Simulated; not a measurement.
Method: DFT PBE, scalar-relativistic, plane waves, PAW. Cutoff 420 eV, Γ-centred meshes of about 0.25 Å⁻¹ or finer for metals and 0.3 Å⁻¹ for insulators (2π included), Gaussian smearing. No spin polarisation.

Temperature and zero-point effects are left out.

Compare these two cells of ZrSb4S3, each relaxed at this level.

A.

```
CELL_PARAMETERS angstrom
2.98843 -8.04739 0.00000
2.98843 8.04739 0.00000
-2.55338 0.00000 4.37968
ATOMIC_POSITIONS crystal
Zr 0.00000 0.00000 0.00000
Sb 0.40118 0.59883 0.00000
Sb 0.59883 0.40118 0.00000
Sb 0.00000 0.50000 0.50000
Sb 0.50000 0.00000 0.50000
S 0.15579 0.84421 0.00000
S 0.84421 0.15579 0.00000
S 0.00000 0.00000 0.50000
```

B.

```
CELL_PARAMETERS angstrom
1.87349 1.08166 18.03013
-1.87349 1.08166 18.03013
0.00000 -2.16332 18.03013
ATOMIC_POSITIONS crystal
Zr 0.50000 0.50000 0.50000
Sb 0.07444 0.07444 0.07444
Sb 0.92556 0.92556 0.92556
Sb 0.29682 0.29682 0.29682
Sb 0.70318 0.70318 0.70318
S 0.19315 0.19315 0.19315
S 0.80685 0.80685 0.80685
S 0.00000 0.00000 0.00000
```

Question: Which form is favoured at zero pressure, and by what margin per atom?

Answer: B is lower, by 228 meV/atom. A has space group C2/m (No. 12), 26.3 Å³/atom and no gap on its mesh; B has space group R-3m (No. 166), 27.4 Å³/atom and no gap. Counting S or Sb atoms around Zr (for each partner element, those within 1.25 times its shortest distance or 1.15 times the sum of covalent radii, where it is the nearest in units of that sum or under 1.3; a plus sign parts groups by distance over the sum of covalent radii), A has Zr 4+4 and B has Zr 6. A holds Sb–Sb chains (shortest 2.99 Å); B holds Sb–Sb nets (shortest 2.98 Å). Both come from trial cells of a structure search.

Weakly bound directions are ill-defined at this level, which has no dispersion term (R-3m), and this can change margins and order among such cells. Spin–orbit coupling, which can matter for Sb, is left out. Trial moments fell under 0.15 μB along the way in C2/m and R-3m; another start might hold them. Cells relaxed within their symmetry can be saddle points.

Wall time of the runs with 8 atoms in the input, where recorded: PBE single point (2 runs), 69 to 75 s each; PBE cell relaxation (2 runs), 5.2 to 12 min each. They ran on one thread of Arm Neoverse V1. Launch command: `dft run input.yaml --threads 1 --pin off --max-ram 2560MiB --backend cpu --events-out ev --progress --plain --runs-dir out`. This isn't a like-for-like benchmark. The hosts were shared, so the times are rough. The program was a development build.
